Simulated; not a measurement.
Molecular dynamics on a 2×2×2 supercell (16 atoms) of LaAs (rocksalt), relaxed with r2SCAN. Forces come from PBEsol: a Nosé-Hoover thermostat at fixed volume, 800 K, steps of 2 fs. Spin polarisation is off, nuclei are classical, and the run is far too short for thermal averages.

```yaml
crystal:
  lattice:
    - [0.0, 6.2040580267, 6.2040580267]
    - [6.2040580267, 0.0, 6.2040580267]
    - [6.2040580267, 6.2040580267, 0.0]
  atoms:
    - { symbol: La, position: [0.0, 0.0, 0.0] }
    - { symbol: As, position: [0.25, 0.25, 0.25] }
    - { symbol: La, position: [0.0, 0.0, 0.5] }
    - { symbol: As, position: [0.25, 0.25, 0.75] }
    - { symbol: La, position: [0.0, 0.5, 0.0] }
    - { symbol: As, position: [0.25, 0.75, 0.25] }
    - { symbol: La, position: [0.0, 0.5, 0.5] }
    - { symbol: As, position: [0.25, 0.75, 0.75] }
    - { symbol: La, position: [0.5, 0.0, 0.0] }
    - { symbol: As, position: [0.75, 0.25, 0.25] }
    - { symbol: La, position: [0.5, 0.0, 0.5] }
    - { symbol: As, position: [0.75, 0.25, 0.75] }
    - { symbol: La, position: [0.5, 0.5, 0.0] }
    - { symbol: As, position: [0.75, 0.75, 0.25] }
    - { symbol: La, position: [0.5, 0.5, 0.5] }
    - { symbol: As, position: [0.75, 0.75, 0.75] }
kpoints:
  mp_grid: { grid: [2, 2, 2] }
hamiltonian:
  xc: pbesol
scf:
  occupations: { method: fermi_dirac, width: 0.069 }
md:
  ensemble: nvt_nose_hoover
  temperature: 800
  timestep: 2.0
  n_steps: 20
  initial_velocities: maxwell_boltzmann
  seed: 9793
```

Command: `dft run input.yaml --threads 4 --pin off --max-ram 3686MiB --backend cpu --events-out ev --progress --plain --runs-dir out`.

Problem. What wall time did it need on 4 threads of Arm Neoverse V1 (shared host), and what peak of host memory did it reach?

Solution. About 2.5 min, with a peak of 2 GiB.

```tsv
step	t (fs)	T (K)	free energy F from step 0 (meV/atom)	kinetic energy (meV/atom)	largest force (eV/Å)
0	0	800	0.0	96.9	0.00
1	2	799	0.1	96.8	0.06
2	4	795	0.6	96.4	0.13
3	6	790	1.2	95.7	0.19
4	8	782	2.2	94.7	0.25
5	10	772	3.5	93.5	0.31
6	12	759	5.0	92.0	0.36
7	14	744	6.8	90.2	0.42
8	16	728	8.8	88.2	0.48
9	18	709	11.1	85.9	0.55
10	20	688	13.6	83.4	0.62
11	22	666	16.4	80.7	0.69
12	24	641	19.4	77.7	0.76
13	26	616	22.6	74.6	0.84
14	28	588	25.9	71.3	0.92
15	30	560	29.4	67.9	0.99
16	32	531	33.1	64.3	1.07
17	34	501	36.8	60.7	1.15
18	36	470	40.6	57.0	1.23
19	38	440	44.5	53.3	1.30
20	40	409	48.3	49.6	1.37
```

The temperature goes from 800 K to 409 K in 40 fs. The thermostat hasn't had time to restore it. The atoms start on their lattice sites with kinetic energy alone, so much of it first passes into potential energy. By the last step the atoms have moved 0.16 Å in the root mean square, the drift of the whole cell taken out, 0.28 Å at most.

Positions (Å) and forces (eV/Å) at step 20:
```
La   0.008  -0.057   0.079     0.061   0.287  -0.905
As   3.075   3.173   3.132     0.091  -0.352   0.202
La   3.023   3.016   0.047     0.216   0.290   0.118
As   6.237   6.315   2.921    -0.039  -0.220   0.774
La   3.081   0.085   3.038     0.100  -0.190   0.189
As   6.227   2.981   6.184    -0.245   0.563   0.071
La   6.217   3.165   2.981    -0.223   0.041   0.833
As   9.394   6.216   6.039    -0.327  -0.221   0.370
La  -0.080   3.162   3.092     0.358  -0.146   0.067
As   3.144   6.168   6.070     0.070  -0.131   0.580
La   3.046   6.163   3.127     0.454   0.056  -0.092
As   6.203   9.348   6.175     0.111  -0.310   0.064
La   3.126   2.953   6.369     0.091   0.670  -0.685
As   6.271   6.350   9.122    -0.338  -0.386   0.763
La   6.270   6.258   6.313    -0.284  -0.396  -1.283
As   9.312   9.217   9.561    -0.097   0.446  -1.065
```
